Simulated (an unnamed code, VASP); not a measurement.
**Two plane-wave programs on Cr**

```xyz
2
Lattice="2.0763 0.0000 0.0000 -1.0382 1.7982 0.0000 0.0000 0.0000 3.3225" Properties=species:S:1:pos:R:3 pbc="T T T"
Cr    0.0000    1.1988    0.8306
Cr    1.0382    0.5994    2.4919
```

Change from the starting cell: volume scaled by 0.52, PAW files.

Alike in both runs: task single point; functional PBE; k mesh 17 × 17 × 9; occupations fermi-dirac, width 0.1 eV; no spin polarisation.

```csv
,VASP,unnamed code
version,VASP 6.6.1,unnamed code
potentials or method,"VASP PAW PBE potentials, release 64 (Cr_pv)","PAW with the unnamed code's default frozen-core files, scalar-relativistic"
plane-wave cutoff (eV),520,420
valence electrons in the cell,24,28
```

```csv
,VASP,unnamed code,unnamed code less VASP
pressure (GPa),551.9,525.5,-26.36
largest component of the traceless stress (GPa),1.68,0.10,-1.575
```

The functional is the same, so the differences come from potentials, cutoffs and numerics. The two sets of potentials don't hold the same shells in valence.

Caveats: the cell as given lies far from equilibrium; so large a pressure means that the cell lies far from this level's equilibrium, or that cutoff or potentials fall short (VASP); the run has no spin polarisation. Spin polarisation is off, so any magnetic state and its effect on volume and gap are missing.

Cost of the runs:

- unnamed code: 3.4 s of wall time on 1 thread of an Arm Neoverse V2, started by `dft run input.yaml --threads 1 --pin off --max-ram 2048MiB --backend cpu --events-out ev --progress --plain --runs-dir out`.

Each time is that of a single run on a shared host, so it is rough. A time includes anything else that the run computed. The unnamed code was a development build.
